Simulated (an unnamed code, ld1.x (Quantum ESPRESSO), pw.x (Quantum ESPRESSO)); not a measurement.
From atom to crystal: PAW potential for Zr

ld1.x (Quantum ESPRESSO) 7.5 input, shortened:

```
&input
   title='Zr', zed=40., rel=1, dft='PBE', iswitch=3,
   config='[Kr] 4d1 5s0 5p0'
 /
 &inputp
   pseudotype=3, lpaw=.true., tm=.true., lloc=-1, rcloc=2.50,
   nlcc=.true., new_core_ps=.true., rcore=1.80,
   which_augfun='BESSEL', rmatch_augfun=1.90
 /
6
5S  1  0   0.00   0.00  2.60  3.15  0.0
5S  1  0   0.00  -1.25  2.60  3.15  0.0
5P  2  1   0.00   0.00  1.90  2.65  0.0
5P  2  1   0.00   1.35  1.90  2.65  0.0
4D  3  2   1.00   0.00  1.80  2.45  0.0
4D  3  2   0.00  -1.60  1.80  2.45  0.0
 &test
   configts(1)='4d1 5s0 5p0'
 /
```

Atomic tests: cutoffs needed: 15 Ry and 18 Ry (the cutoffs (Ry, on a coarse ladder) from which the occupation-weighted sum of valence levels, in a spherical-Bessel basis at the reference potential, stays within 10 and 1 mRy of its value at 400 Ry); ghost test: ghost states, extra bound levels that the all-electron valence spectrum of the same l lacks: s at -17.0 eV, p at -12.2 eV; a true bound ghost makes a file unfit for plane-wave use (spherical-Bessel basis up to 400 Ry, 20 bohr box); configuration tests: test run stopped at test 1 of 7 (negative rho).

Crystal test: bcc Zr in pw.x 7.5, no spin, 13³ k-points, Fermi–Dirac smearing 0.01 Ry, cutoffs 40/320 Ry. The reference is all-electron LAPW (unnamed code) with the same functional, mesh and smearing; V0 and B0 come from Birch–Murnaghan fits to the pressures at five volumes. Errors are pseudo minus all-electron; Δ is the rms difference of the E(V) curves that follow from these fits, minima aligned, over ±6 % about the mean V0. Mesh and smearing are coarse, so the numbers serve the comparison and aren't converged zero-temperature values; the lattice is a test structure that the element need not adopt.

| V (Å³/atom) | P all-electron (GPa) | P pseudo (GPa) |
| --- | --- | --- |
| 21.920 | 4.41 | 9.22 |
| 22.497 | 1.91 | 6.17 |
| 23.074 | -0.34 | 3.43 |
| 23.651 | -2.37 | 0.95 |
| 24.228 | -4.19 | -1.30 |

All-electron: a0 = 3.582 Å (V0 = 22.98 Å³/atom), B0 = 86.4 GPa.

Pseudopotential: mean pressure error (GPa): +3.81; a0 (Å): 3.629; a0 error (%): +1.30; B0 error (%): +8.3; Δ (meV/atom): 18.0. The largest radius (3.15 bohr) exceeds half the bond length (2.93 bohr), so the spheres overlap, which is one possible source of error among others. This is a poor potential for the solid. Note: ghost states, extra bound levels that the all-electron valence spectrum of the same l lacks: s at -17.0 eV, p at -12.2 eV. A true bound ghost makes a file unfit for plane-wave use. Atomic configuration tests: test run stopped at test 1 of 7 (negative rho). The logarithmic derivative shows an extra or strongly shifted pseudo pole above the reference energy (p near -0.92 Ry).

Problem. At the middle volume, how do free energy and pressure move when the wave cutoff is lowered (ecutrho held at 320 Ry)?

Solution.

```
cutoff (Ry)  shift of F (meV/atom)  shift of P (GPa)
         18                  +16.5             +0.13
         24                   +7.8             -0.15
         32                   +1.0             +0.03
```

Input at the middle volume:

```
&control
  calculation='scf', prefix='x', pseudo_dir='./', outdir='./tmp', tstress=.true., disk_io='none'
/
&system
  ibrav=0, nat=1, ntyp=1, ecutwfc=40, ecutrho=320, nbnd=9,
  occupations='smearing', smearing='fd', degauss=0.01
/
&electrons
  conv_thr=1e-09, mixing_beta=0.4, electron_maxstep=70
/
ATOMIC_SPECIES
Zr 1.0 Zr.UPF
CELL_PARAMETERS angstrom
  -1.79344322 1.79344322 1.79344322
  1.79344322 -1.79344322 1.79344322
  1.79344322 1.79344322 -1.79344322
ATOMIC_POSITIONS crystal
Zr 0.0000 0.0000 0.0000
K_POINTS automatic
13 13 13 0 0 0
```

```bash
pw.x < Zr.scf.in > Zr.scf.out
```

Lines of the output:

```
Message from routine setup:
     using ibrav=0 with symmetry is DISCOURAGED, use correct ibrav instead
     lattice parameter (alat)  =       5.8701  a.u.
     unit-cell volume          =     155.7111 (a.u.)^3
     number of electrons       =         4.00
     number of Kohn-Sham states=            9
     kinetic-energy cutoff     =      40.0000  Ry
     charge density cutoff     =     320.0000  Ry
     scf convergence threshold =      1.0E-09
     Exchange-correlation= SLA  PW   PBX  PBC
     number of k points=    84  Fermi-Dirac smearing, width (Ry)=  0.0100
     iteration #  1     ecut=    40.00 Ry     beta= 0.40
     total energy              =    -231.52723192 Ry
     estimated scf accuracy    <       1.48087212 Ry
     iteration #  2     ecut=    40.00 Ry     beta= 0.40
     total energy              =    -231.22745787 Ry
     estimated scf accuracy    <       0.43147487 Ry
     iteration #  3     ecut=    40.00 Ry     beta= 0.40
     total energy              =    -231.31552403 Ry
     estimated scf accuracy    <       0.03497871 Ry
     iteration #  4     ecut=    40.00 Ry     beta= 0.40
     total energy              =    -231.31587212 Ry
     estimated scf accuracy    <       0.00917901 Ry
     iteration #  5     ecut=    40.00 Ry     beta= 0.40
     total energy              =    -231.31664978 Ry
     estimated scf accuracy    <       0.00066602 Ry
     iteration #  6     ecut=    40.00 Ry     beta= 0.40
     total energy              =    -231.31678953 Ry
     estimated scf accuracy    <       0.00026349 Ry
     iteration #  7     ecut=    40.00 Ry     beta= 0.40
     c_bands:  1 eigenvalues not converged
     total energy              =    -231.31685090 Ry
     estimated scf accuracy    <       0.00000835 Ry
     iteration #  8     ecut=    40.00 Ry     beta= 0.40
     total energy              =    -231.31685261 Ry
     estimated scf accuracy    <       0.00000027 Ry
     iteration #  9     ecut=    40.00 Ry     beta= 0.40
     total energy              =    -231.31685268 Ry
     estimated scf accuracy    <       0.00000005 Ry
     iteration # 10     ecut=    40.00 Ry     beta= 0.40
     the Fermi energy is     8.3266 ev
!    total energy              =    -231.31685269 Ry
     estimated scf accuracy    <          1.9E-10 Ry
     smearing contrib. (-TS)   =      -0.00888478 Ry
     The total energy is F=E-TS. E is the sum of the following terms:
     one-electron contribution =       5.73649203 Ry
     hartree contribution      =       0.00788426 Ry
     xc contribution           =     -18.11609642 Ry
     ewald contribution        =      -8.59040034 Ry
     one-center paw contrib.   =    -210.34584744 Ry
     convergence has been achieved in  10 iterations
          total   stress  (Ry/bohr**3)                   (kbar)     P=       34.26
     Message from routine punch:
     Nothing written, as per user request (disk_io='none')
```

The run at the middle volume (84 k-points, 10 iterations) took about 13 s on one core of a shared host (Neoverse-V1, 32 threads, 247 GiB, load 16).
